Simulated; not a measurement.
# Field gradients at the nuclei in ZrO₂

The cell is a diffraction structure from the COD, its atoms then relaxed with PBE in this cell.

```xyz
12
Lattice="5.0590 0.0000 0.0000 0.0000 5.2097 0.0000 -0.7451 0.0000 5.1224" Properties=species:S:1:pos:R:3 pbc="T T T"
Zr    1.2428    0.2072    1.0814
Zr    3.4436    2.8120    1.4798
Zr    3.0711    5.0025    4.0410
Zr    0.8703    2.3977    3.6426
O     0.1961    1.8998    1.6218
O     4.4903    4.5046    0.9394
O     4.1178    3.3099    3.5006
O    -0.1764    0.7051    4.1830
O     1.8889    3.9623    2.4888
O     2.7976    1.3575    0.0724
O     2.4250    1.2474    2.6336
O     1.5163    3.8522    5.0500
```

Atoms are numbered from 1 in the order listed; like atoms form one site, named after its first atom.

Level of theory: DFT, r2SCAN, plane waves and PAW, scalar-relativistic, 500 eV cutoff, Γ-centred 4×4×4 k-points, Fermi–Dirac smearing 0.02 eV.

Conventions: |V_zz| ≥ |V_yy| ≥ |V_xx|, η = (V_xx − V_yy)/V_zz, C_Q = eQV_zz/h. Directions are in the Cartesian axes of the cell vectors above, for the atom listed; none is given where the gradient is under 0.02 or η is above 0.95.

Question: What field gradients does the calculation give at each kind of site?

Answer: 

| site | first atom | first shell | V_zz (10²¹ V/m²) | η | direction of V_zz (x, y, z) |
| --- | --- | --- | --- | --- | --- |
| Zr | 1 | 7 O at 2.03–2.21 Å | 7.48 | 0.33 | -0.44 0.03 0.90 |
| O5 | 5 | 3 Zr at 2.03–2.19 Å | 1.54 | 0.96 | – |
| O9 | 9 | 4 Zr at 2.12–2.21 Å | -1.47 | 0.55 | 0.21 0.34 0.92 |

At this cell the r2SCAN pressure is 7 GPa, so with r2SCAN the cell would grow if it were relaxed. Without spin–orbit coupling (the program notes it for Zr) the gradients can shift by some per cent, and by up to a factor of two, as the program warns. Where η is near 1 the sign of V_zz means little.

Hardware: 1 thread of Arm Neoverse V2 (aarch64; 8 cores open to the job, memory cap 2.5 GiB, no GPU), a shared host with a load of 0.7 a core. Wall time 45 s, CPU time 45 s, peak memory 0.77 GiB.
